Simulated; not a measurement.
# Is this RbO structure a true minimum?

It was reached by relaxing an invented guess, and it needn't be the stable form of this composition.

Computed with DFT PBE, scalar-relativistic, plane waves, PAW. Plane waves to 420 eV, a k mesh through Γ of 8×8×6 on the computed 4-atom cell and Gaussian smearing (0.02 eV); no spin polarisation.

The cell below (4 atoms, space group C2/m (No. 12)) is relaxed within its symmetry.

```cif
data_structure
_symmetry_space_group_name_H-M 'P 1'
_symmetry_Int_Tables_number 1
_cell_length_a 4.9067
_cell_length_b 4.9067
_cell_length_c 5.4324
_cell_angle_alpha 93.977
_cell_angle_beta 93.977
_cell_angle_gamma 49.116
_cell_volume 98.59
loop_
_atom_site_label
_atom_site_type_symbol
_atom_site_fract_x
_atom_site_fract_y
_atom_site_fract_z
_atom_site_occupancy
Rb1 Rb 0.36918 0.36918 0.22811 1
Rb2 Rb 0.63082 0.63082 0.77189 1
O1 O 0.06711 0.06711 0.09402 1
O2 O 0.93289 0.93289 0.90598 1
```

For the test a repeat of it with 8 atoms (edges 4.91, 5.43, 7.57 Å) was strained at random (σ = 1.5 % a component), the atoms were moved at random (σ = 0.05 Å), and all was relaxed again on a coarse 4×4×2 mesh (in the run’s order of axes) with 0.10 eV smearing, with no symmetry imposed.

Task: Does it come back?

Result: It doesn't return. The energy falls by 44 meV/atom on that mesh, the volume changes by -5.8 %, and the end has space group C2/m (No. 12) at a loose tolerance. Relaxed again on a 6×6×8 mesh with 0.02 eV smearing, the new structure lies 44 meV/atom below the first (mesh in the axes of the run's cell; the cell below is made exact in the group named). Space group Immm (No. 71), orthorhombic, a = 4.263 Å, b = 6.061 Å, c = 7.193 Å. Rb is surrounded by 6 O at 2.85–2.94 Å; around O lie 1 O at 1.52 Å and 6 Rb at 2.85–2.94 Å.

```cif
data_structure
_symmetry_space_group_name_H-M 'P 1'
_symmetry_Int_Tables_number 1
_cell_length_a 5.1635
_cell_length_b 5.1635
_cell_length_c 5.1635
_cell_angle_alpha 131.241
_cell_angle_beta 108.129
_cell_angle_gamma 91.697
_cell_volume 92.92
loop_
_atom_site_label
_atom_site_type_symbol
_atom_site_fract_x
_atom_site_fract_y
_atom_site_fract_z
_atom_site_occupancy
Rb1 Rb 0.24064 0.24064 0.00000 1
Rb2 Rb 0.75936 0.75936 0.00000 1
O1 O 0.12543 0.50000 0.62543 1
O2 O 0.87457 0.50000 0.37457 1
```

Wall-clock times, where recorded: PBE single point (8 atoms), 3.6 s; PBE cell relaxation (3 runs, 4 to 8 atoms), 32 to 79 s each. They ran on one thread of Intel Xeon 6975P-C (Granite Rapids). Launch command: `dft run input.yaml --threads 1 --pin off --max-ram 2560MiB --backend cpu --events-out ev --progress --plain --runs-dir out`. The times give a sense of scale, and aren't a controlled comparison. The hosts were shared, so the times are rough. The program was a development build.
